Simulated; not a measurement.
# Tl₂SiI₂, before and after

The cell of Tl₂SiI₂ is invented: random cell by space group and Wyckoff sites (P6/mmm, No. 191). Lengths were set from tabulated atomic sizes, so they are only a guess.

start:

Space group P6/mmm (No. 191). a = 6.168 Å, b = 6.168 Å, c = 5.293 Å, α = 90.00°, β = 90.00°, γ = 120.00°
| atom | site | symmetry | x | y | z |
| --- | --- | --- | --- | --- | --- |
| Tl | 2d | -6m2 | 0.3333 | 0.6667 | 0.5000 |
| Si | 1a | 6/mmm | 0.0000 | 0.0000 | 0.0000 |
| I | 2c | -6m2 | 0.3333 | 0.6667 | 0.0000 |

Level of theory: DFT PBE, scalar-relativistic, plane waves, PAW. Cutoff 420 eV, Gaussian smearing, Γ-centred meshes. Cell and atoms relax first on a coarse mesh and then on a finer one. In between, the cell is made exact in the group found at 0.06 Å. In metals the finer mesh still leaves noise of several meV/atom or more. The steps can't lower the symmetry of their start. No spin polarisation.

end:

Space group P6/mmm (No. 191). a = 5.846 Å, b = 5.846 Å, c = 6.697 Å, α = 90.00°, β = 90.00°, γ = 120.00°
```
atom  site  symmetry       x       y       z
  Tl    2d      -6m2  0.3333  0.6667  0.5000
  Si    1a     6/mmm  0.0000  0.0000  0.0000
   I    2c      -6m2  0.3333  0.6667  0.0000
```

The symmetry stays P6/mmm (No. 191). The volume per atom grows by 13.7 %, from 34.9 to 39.6 Å³. The shortest distance goes from 2.65 Å (Tl–I) to 3.35 Å (Tl–I). The ratio c/a of the conventional cell changes by a factor of 1.33. The energy falls by about 0.66 eV/atom (the start's value is from the coarse mesh).

```json
{
  "Volume per atom": "39.65 Å³",
  "Density": "5.78 g/cm³",
  "Energy over the elements": "+0.43 eV/atom",
  "Gap on the 6×6×6 mesh of the 5-atom cell": "0 eV (a metal)"
}
```

Formation energies are uncorrected and refer to the elements' standard structures at the same level. The separate elements lie lower, so it is unstable against them.

The last run used Gaussian smearing of 0.10 eV. Spin–orbit coupling, which can matter for I and Tl, is left out. The reference form of I is held partly by dispersion forces, which this level lacks. A structure relaxed within its symmetry needn't be a true minimum. In all, the 3 runs took 2.2 min on 1 thread of Arm Neoverse V1 (shared host). Another cell of Tl2SiI2 relaxed alike, in I4/mmm, lies 0.40 eV/atom lower, so this cell isn't the stable form at this level.
